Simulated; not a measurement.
Input file of a DFT run on PaAs with the program:

```yaml
crystal:
  lattice:
    - [0.0, 2.9605986783, 2.9605986783]
    - [2.9605986783, 0.0, 2.9605986783]
    - [2.9605986783, 2.9605986783, 0.0]
  atoms:
    - { symbol: Pa, position: [0.5, 0.5, 0.5], spin: 0.05 }
    - { symbol: As, position: [0.0, 0.0, 0.0] }
basis:
  ecutwfc: 420
  ecutrho_ratio: 4
kpoints:
  mp_grid: { grid: [10, 10, 10] }
hamiltonian:
  xc: pbe
scf:
  occupations: { method: gaussian, width: 0.05 }
output:
  forces: true
  stress: true
  eigenvalues: true
  populations: true
magnetization:
  spin_polarized: true
```

Launched as:
```sh
dft run input.yaml --threads 2 --pin off --max-ram 3072MiB --backend cpu --events-out ev --progress --plain --runs-dir out
```

The cell was built from a prototype; rock salt is the usual structure of such lanthanide and actinide compounds.

Question: Before reading the output: what should come out?

Answer: Pressure -6.7 GPa, gap on the mesh zero (metallic), no spin moment left (PBE, scalar-relativistic).

The output:

```
band count auto-derived: 24 (N_el = 28.0; filled up to band 14; 19 by the electrons, moments and atoms)
Pseudopotentials: kind: paw
Pseudopotential: Pa, paw, valence charge 13, recommended cutoff 420 eV (normal), Pa.paw
Pseudopotential: As, paw, valence charge 15, recommended cutoff 420 eV (normal), As.paw
Crystal: 2 atoms, lattice volume = 51.900 Å³
Basis set: ecut = 420 eV, 965 PW (Γ), exchange–correlation on 60×60×60 points (8 copies of the dense FFT grid, shifted against one another)
Bands: 24, of which v1, the nominal top of the filled ones, is band 14 counted from 1 (13 counted from 0)
Symmetry: 48 space group operations
Space group: Fm-3m (ITA 225), of the structure as read, at distance tolerance 3.7e-5 Å
Magnetic group: BNS 225.116 (UNI 1618), of the structure as read, at distance tolerance 3.7e-5 Å
k-points: 47 of 1000
Initial density: superposition of atomic densities (chi_scale 0.1, normalization cell)
Starting moments: Σ|m| = 0.05 μB on 1 of 2 sites
Initial wavefunctions: pseudopotential atomic-orbital guess
Functional: x = pbe(κ = 0.804, μ = 0.21951), c = pbe(β = 0.06672)
```

```
SCF iter   1: F=—  HF=-18506.385727 eV  |F-HF|=—  |Δ(HF+E_count)|=         —  Δρ=4.96e-2 (↑4.96e-2 ↓2.78e-2)  dr2=1.13e0  dr2_m=6.33e-1  M=0.194 μB ∫|m|=0.237 μB
Mixer restart at iter 1: flushing history
SCF iter   2: F=—  HF=-18506.202742 eV  |F-HF|=—  |Δ(HF+E_count)|=   1.83e-1  Δρ=3.64e-2 (↑3.64e-2 ↓2.08e-2)  dr2=6.12e-1  dr2_m=3.43e-1  M=0.152 μB ∫|m|=0.188 μB
SCF iter   3: F=—  HF=-18505.973607 eV  |F-HF|=—  |Δ(HF+E_count)|=   2.29e-1  Δρ=2.98e-3 (↑2.37e-3 ↓2.98e-3)  dr2=8.79e-3  dr2_m=3.50e-4  M=0.030 μB ∫|m|=0.042 μB
SCF iter   4: F=—  HF=-18505.987003 eV  |F-HF|=—  |Δ(HF+E_count)|=   1.34e-2  Δρ=2.37e-3 (↑1.69e-3 ↓2.37e-3)  dr2=6.94e-3  dr2_m=1.57e-4  M=0.020 μB ∫|m|=0.028 μB
SCF iter   5: F=—  HF=-18506.009752 eV  |F-HF|=—  |Δ(HF+E_count)|=   2.27e-2  Δρ=1.40e-3 (↑9.27e-4 ↓1.40e-3)  dr2=3.48e-3  dr2_m=3.99e-5  M=0.009 μB ∫|m|=0.012 μB
SCF iter   6: F=—  HF=-18506.015354 eV  |F-HF|=—  |Δ(HF+E_count)|=   5.60e-3  Δρ=1.66e-4 (↑1.57e-4 ↓1.66e-4)  dr2=6.93e-5  dr2_m=4.94e-7  M=0.002 μB ∫|m|=0.002 μB
SCF iter   7: F=—  HF=-18506.015339 eV  |F-HF|=—  |Δ(HF+E_count)|=   1.49e-5  Δρ=6.82e-5 (↑6.82e-5 ↓4.95e-5)  dr2=6.25e-6  dr2_m=5.46e-7  M=0.001 μB ∫|m|=0.001 μB
SCF iter   8: F=—  HF=-18506.015345 eV  |F-HF|=—  |Δ(HF+E_count)|=   5.49e-6  Δρ=1.54e-5 (↑1.54e-5 ↓1.06e-5)  dr2=4.39e-7  dr2_m=1.32e-8  M=0.000 μB ∫|m|=0.000 μB
SCF iter   9: F=—  HF=-18506.015345 eV  |F-HF|=—  |Δ(HF+E_count)|=   1.34e-7  Δρ=3.66e-6 (↑2.37e-6 ↓3.66e-6)  dr2=2.04e-8  dr2_m=1.14e-9  M=0.000 μB ∫|m|=0.000 μB
SCF iter  10: F=-18506.015345 eV  HF=-18506.015345 eV  |F-HF|=9.38e-9  |Δ(HF+E_count)|=   1.24e-8  Δρ=2.19e-6 (↑2.19e-6 ↓1.98e-6)  dr2=1.19e-8  dr2_m=6.43e-12  M=0.000 μB ∫|m|=0.000 μB
```

```
SCF 1 converged in 10 iterations: F = -18506.015345 eV  dr2 = 1.19e-8
SCF converged after 10 iterations
Magnetization: 0.0000 μB (14.0000 up, 14.0000 down)
Absolute magnetization: 0.0000 μB (∫|ρ↑−ρ↓|, with the PAW one-centre terms)
Per-site moments (μB) at R_I (Å): [(0.00000, 1.22125), (0.00000, 1.22125)]
Free energy (F): -18506.015345 eV
E sigma→0 (E₀):  -18506.013801 eV
Entropy (-TS):   -0.003087 eV (-1.544 meV/atom)
Fermi energy:    14.034045 eV
--- Forces (eV/Å), atoms counted from 1 ---
  atom   1  Pa     0.00000000     0.00000000     0.00000000
  atom   2  As     0.00000000     0.00000000     0.00000000
--- Stress (GPa, compression-positive) ---
       -6.701709       0.000000       0.000000
        0.000000      -6.701709       0.000000
        0.000000       0.000000      -6.701709
  P = ⅓ Tr σ = -6.7017 GPa (-67.017 kbar)
--- Band table (eV; the first three rows and the last of 94) ---
  k-point 0 ↑: bands = ["-28.3528", "-21.1941", "-21.1941", "-21.1742", "-21.1742", "-21.1742", "-4.6518", "-4.6518", "-4.6518", "2.3778", "12.2200", "12.2200", "12.2200", "14.0380", "14.2712", "14.2712", "14.2712", "14.9192", "14.9192", "14.9192", "15.3476", "15.3476", "16.4696", "16.7677"]
  k-point 1 ↑: bands = ["-28.3505", "-21.1942", "-21.1942", "-21.1742", "-21.1741", "-21.1741", "-4.7310", "-4.6557", "-4.6557", "2.5469", "11.7938", "12.0285", "12.0285", "13.7973", "14.2684", "14.2684", "14.5146", "14.9216", "14.9285", "14.9285", "15.3075", "15.3075", "16.2419", "17.3660"]
  k-point 2 ↑: bands = ["-28.3447", "-21.1944", "-21.1944", "-21.1741", "-21.1740", "-21.1740", "-4.9265", "-4.6660", "-4.6660", "2.9950", "10.8570", "11.5950", "11.5950", "13.6631", "14.2649", "14.2649", "14.7041", "14.8064", "14.8064", "14.9279", "15.6729", "15.6729", "16.3797", "18.6451"]
  k-point 46 ↓: bands = ["-28.3230", "-21.1944", "-21.1914", "-21.1740", "-21.1736", "-21.1730", "-5.0743", "-4.9762", "-4.9070", "3.4256", "10.6515", "11.6233", "11.6682", "13.6433", "14.1327", "14.4895", "14.5347", "14.6378", "14.7808", "15.0066", "16.5936", "17.4493", "17.6239", "18.6249"]
--- Löwdin populations: 2 sites ---
  site symbol       q [e]    m [muB]
     0     Pa     13.0371     0.0000
     1     As     14.9180     0.0000
```

It ran for 5.2 s on 2 threads of Arm Neoverse V1 (shared host), peak memory 0.44 GiB.

These numbers lack spin–orbit coupling.
